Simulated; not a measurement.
# BO (GaSe-type monolayer) from LDA to hybrids

All numbers come from an electronic-structure code. Values at 0 K without nuclear motion; spin polarisation is off, and the phase may be a hypothetical one.

The cell is a free-standing GaSe-type monolayer of BO; cell and atoms were relaxed with r2SCAN. In-plane lattice: a = 2.431 Å, b = 2.431 Å, γ = 120.0°; thickness between the outer nuclei 2.90 Å. B is surrounded by 3 O at 1.51 Å and 1 B at 1.77 Å; O is surrounded by 3 B at 1.51 Å.

```
B O
1.0
     2.43149    0.00000    0.00000
    -1.21574    2.10573    0.00000
     0.00000    0.00000   29.46832
B O
2 2
Direct
  0.33333 0.66667 0.40328
  0.33333 0.66667 0.34328
  0.66667 0.33333 0.42251
  0.66667 0.33333 0.32405
```
The sheet repeats along a and b alone.

Gaps on the r2SCAN cell, each the least over its mesh and the special points:
```csv
level,k mesh,gap (eV),kind,edges,least direct gap (eV)
LDA,12×12×1,4.76,indirect,K–Γ (0.64) → M,5.89
r2SCAN,12×12×1,5.38,indirect,K–Γ (0.64) → M,6.64
r2SCANh,9×9×1,6.22,indirect,K–Γ (0.64) → M,7.51
HSE06,9×9×1,6.34,indirect,K–Γ (0.64) → M,7.53
PBE0,9×9×1,7.12,indirect,K–Γ (0.64) → M,8.14
```
Wave cutoffs: 420 eV, 500 eV (r2SCAN, r2SCANh).
Points off the special ones are mesh points or PBE's searched band edges, reused at the other levels. PBE's own run along the path (4.84 eV) came before the search for the edges and missed one, so it isn't listed. Set aside, since their points miss a band edge that the other levels read or their mesh is too coarse: LC-ωPBE.

The HSE06 gap is indirect, 6.34 eV (K–Γ (0.64 of the way from K) to M), below the direct gap of 7.53 eV at Γ.

Among these functionals the gap stays indirect.

The meshes of the hybrids are coarse, so their gaps aren't converged to the digits shown.

Cost: 8 timed runs behind this (inputs of 4 atoms) took 3.4 to 68 s of wall time each (median 20 s), on 2 threads of AMD EPYC 7R13 (Zen 3), plus one NVIDIA H100 GPU for 5 of the runs. For example: LDA single point, 3.4 s on 2 threads; r2SCAN single point, 7.6 s on 2 threads; r2SCANh single point, 32 s on one NVIDIA H100 GPU, with 2 threads; HSE06 single point, 68 s on one NVIDIA H100 GPU, with 2 threads. This isn't a like-for-like benchmark. The hosts were shared, so the times are rough. The program was a development build.
